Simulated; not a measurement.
The computed numbers are results of PBEsol, scalar-relativistic (no spin polarisation) in a plane-wave PAW code at 420 eV, 10×10×10 k-mesh, Gaussian smearing of 0.05 eV. The datasets are the program's generated set soft_2.

A crystal of composition XS, relaxed at this level of theory, gives this pattern between 10° and 80°.

Cu Kα1 powder pattern (kinematic, no thermal factors).
| 2θ (°) | relative intensity |
| --- | --- |
| 30.05 | 4 |
| 34.84 | 100 |
| 50.09 | 64 |
| 59.53 | 2 |
| 62.47 | 21 |
| 73.56 | 9 |

Which lattice and cell does the pattern come from?

Cubic, space group Fm-3m (No. 225), a = 5.146 Å, b = 5.146 Å, c = 5.146 Å, α = 90.00°, β = 90.00°, γ = 90.00°. The line positions fix the lattice at most, not the space group, and lines under 1 % of the strongest aren't listed; this is the group of the computed cell.

A compound XS has these computed properties.

- Band gap: zero (metallic)
- Density of states at the Fermi level: 0.51 states/(eV·atom)
- Formation energy from the elements (0 K, uncorrected): -2.01 eV/atom
- Bulk modulus (Birch–Murnaghan): 110 GPa
- Pressure derivative B0′: 4.3

Sites: X on 4b, S on 4a.

Which element is X?
A. Sc
B. Ca
C. K
D. V

A. X is Sc, so the compound is ScS.

The start was a prototype's sites filled with these elements; the Crystallography Open Database holds the compound in this structure.

The cell is a metal with an odd number of electrons, and spin polarisation wasn't tried.

Run times: 5 of the runs behind this (PBEsol single point; inputs of 2 atoms) took 0.9 to 2.7 s of wall time each (median 0.95 s), on 4 threads (processor not recorded). Launch command: `dft run input.yaml --threads 4 --pin off --max-ram 4096MiB --backend cpu --events-out ev --progress --plain --runs-dir out`. The program was a development build.
